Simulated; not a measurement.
Input and command of a calculation (plane waves; scalar-relativistic PAW potentials unless the input names others):

```yaml
crystal:
  lattice:
    - [0.0, 2.5494494054, 2.5494494054]
    - [2.5494494054, 0.0, 2.5494494054]
    - [2.5494494054, 2.5494494054, 0.0]
  atoms:
    - { symbol: Si, position: [0.0, 0.0, 0.0] }
    - { symbol: B, position: [0.5, 0.5, 0.5] }
    - { symbol: B, position: [0.25, 0.25, 0.25] }
    - { symbol: B, position: [0.75, 0.75, 0.75] }
basis:
  ecutwfc: 420
kpoints:
  mp_grid: { grid: [16, 16, 16] }
hamiltonian:
  xc: pbe
scf:
  max_iter: 50
output:
  forces: true
  eigenvalues: true
  stress: true
relax:
  adjacent_minimum: "off"
  f_tol: 0.01
  max_steps: 80
  cell: { stress_tol: 0.05 }
```

```bash
dft run input.yaml --threads 1 --pin off --max-ram 2560MiB --backend cpu --events-out ev --progress --plain --runs-dir out
```

**Question.** What will the program do with this input?

**Answer.** The program refuses it, because of no occupation method (scf.occupations: {"method": "gaussian", "width": 0.1} → not typed). With the sound run's settings it is accepted.

Abridged log:
```
Error: YAML parse error: `scf.occupations.method` is required: fixed only where the cell keeps a band gap throughout the run, explicit beside scf.occupations.values (under evaluate: without them), else a smearing such as fermi_dirac (scf.occupations.width is optional; its entry in the input reference gives the default)
```